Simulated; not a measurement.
Harmonic thermodynamics of Mg3ZnO4

Computed with an electronic-structure code, DFT PBE, scalar-relativistic, plane waves, PAW. Plane waves to 420 eV; Γ-centred k mesh 6×6×6; fixed occupations. No spin polarisation. Phonons by linear response, acoustic sum rule imposed.

The cell, relaxed at this level:
```cif
data_structure
_symmetry_space_group_name_H-M 'P 1'
_symmetry_Int_Tables_number 1
_cell_length_a 4.6099
_cell_length_b 4.6099
_cell_length_c 4.6099
_cell_angle_alpha 90.000
_cell_angle_beta 90.000
_cell_angle_gamma 90.000
_cell_volume 97.96
loop_
_atom_site_label
_atom_site_type_symbol
_atom_site_fract_x
_atom_site_fract_y
_atom_site_fract_z
_atom_site_occupancy
Mg1 Mg 0.50000 0.00000 0.00000 1
Mg2 Mg 0.00000 0.00000 0.50000 1
Mg3 Mg 0.00000 0.50000 0.00000 1
Zn1 Zn 0.50000 0.50000 0.50000 1
O1 O 0.75236 0.24764 0.75236 1
O2 O 0.75236 0.75236 0.24764 1
O3 O 0.24764 0.24764 0.24764 1
O4 O 0.24764 0.75236 0.75236 1
```

The cell was found from a structure generator's guess, not taken from experiment.

Force constants from linear response on a 2×2×2 q mesh, interpolated to a fine mesh.

Phonon density of states, in bins of 10 cm⁻¹:
```
bin centre (cm⁻¹)  share of modes (%)
                5                 0.0
               15                 0.0
               25                 0.0
               35                 0.1
               45                 0.1
               55                 0.2
               65                 0.3
               75                 0.4
               85                 0.6
               95                 0.8
              105                 1.3
              115                 2.6
              125                 1.9
              135                 1.1
              145                 2.6
              155                 1.8
              165                 1.8
              175                 3.3
              185                 2.4
              195                 1.6
              205                 1.1
              215                 1.6
              225                 1.0
              235                 1.7
              245                 1.6
              255                 1.4
              265                 1.5
              275                 1.1
              285                 0.8
              295                 1.5
              305                 1.4
              315                 1.0
              325                 1.0
              335                 0.9
              345                 3.0
              355                 1.7
              365                 1.6
              375                 1.5
              385                 1.0
              395                 0.4
              405                 0.2
              415                 0.6
              425                 3.3
              435                 4.0
              445                 0.7
              455                 1.1
              465                 2.7
              475                 0.3
              485                 1.3
              495                12.6
              505                 7.5
              515                 2.3
              525                 3.3
              535                 2.0
              545                 1.3
              555                 1.2
              565                 1.1
              575                 1.0
              585                 0.8
              595                 0.5
              605                 0.5
              615                 0.6
              625                 0.6
              635                 0.5
              645                 0.3
              655                 0.0
```

Question: What is the zero-point energy per atom?

Answer: 67.9 meV.

Question: How large are the vibrational entropy and heat capacity at 300 K?

Answer: S = 2.09 k_B and C_V = 2.29 k_B per atom, 76 % of the Dulong–Petit value.

Question: Tabulate them against temperature.

Answer:
| T (K) | F_vib (meV/atom) | S (k_B/atom) | C_V (k_B/atom) |
| --- | --- | --- | --- |
| 100 | 66.8 | 0.41 | 0.77 |
| 200 | 59.7 | 1.27 | 1.75 |
| 300 | 45.1 | 2.09 | 2.29 |
| 400 | 24.0 | 2.79 | 2.56 |
| 500 | -2.6 | 3.38 | 2.70 |
| 600 | -33.9 | 3.88 | 2.79 |
| 700 | -69.2 | 4.31 | 2.84 |
| 800 | -108.1 | 4.69 | 2.88 |
| 900 | -150.0 | 5.03 | 2.90 |
| 1000 | -194.7 | 5.34 | 2.92 |

Run time: the PBE phonon run behind this needed 2.3 min of wall time on 4 threads of Intel Xeon 6975P-C (Granite Rapids), with a peak memory of 2 GiB. The command was `dft run input.yaml --threads 4 --pin off --max-ram 8192MiB --backend cpu --events-out ev --progress --plain --runs-dir out`. The host was shared, and the program was a development build.
